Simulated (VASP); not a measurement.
Set up this calculation in VASP 6.6.1, as the native input.

```
Task                   : single point
Functional             : PBE
Potentials or basis    : VASP PAW PBE potentials, release 64 (Sc_sv)
Cutoff                 : 520 eV
k mesh                 : 16 × 16 × 4
Occupations            : methfessel-paxton, width 0.1 eV
Spin                   : no spin polarisation
Dipole correction      : no
Further INCAR settings : ALGO = Normal; EDIFF = 1e-07; NBANDS = 54
```

The structure of Sc (an interface model) lies in POSCAR:

```
Sc
1.0
    3.3185146300      0.0000000000      0.0000000000
   -1.6592573100      2.8739180000      0.0000000000
    0.0000000000      0.0000000000     20.6620666200
Sc
8
Direct
    0.0000000000      0.0000000000      0.0000000000
    0.3333330000      0.6666670000      0.1250000000
    0.0000000000      0.0000000000      0.2500000000
    0.3333330000      0.6666670000      0.3750000000
    0.6666670000      0.3333330000      0.5000000000
    0.3333330000      0.6666670000      0.6250000000
    0.6666670000      0.3333330000      0.7500000000
    0.3333330000      0.6666670000      0.8750000000
```

The cell was built by a generator and needn't be a form met in nature.

The input as run:

INCAR

```
SYSTEM = Sc
  PREC = Accurate
  ENCUT = 520
  EDIFF = 1E-7
  ISMEAR = 1
  SIGMA = 0.1
  LREAL = .FALSE.
  LASPH = .TRUE.
  NELM = 80
  ALGO = Normal
  ISIF = 2
  LWAVE = .FALSE.
  LCHARG = .TRUE.
  GGA = PE
  LVHAR = .TRUE.
  NBANDS = 54
  KPAR = 2
```

KPOINTS

```
Automatic mesh
0
G
  16 16 4
  0 0 0
```

Potentials or basis: VASP PAW PBE potentials, release 64 (Sc_sv).

Run with:

```bash
$ cat potpaw_PBE.64/Sc_sv/POTCAR > POTCAR
$ mpirun -np 2 vasp_std > vasp.out
```

Results of the run:

```yaml
Pressure: 0.0 GPa
Largest_force: 0.092 eV/Å
Band_gap_on_the_k_mesh: none (metal or under the smearing width)
```

Run time: 11 min on 2 MPI ranks on Intel(R) Xeon(R) Platinum 8488C (Sapphire Rapids) (shared host), peak memory 0.77 GiB a rank.
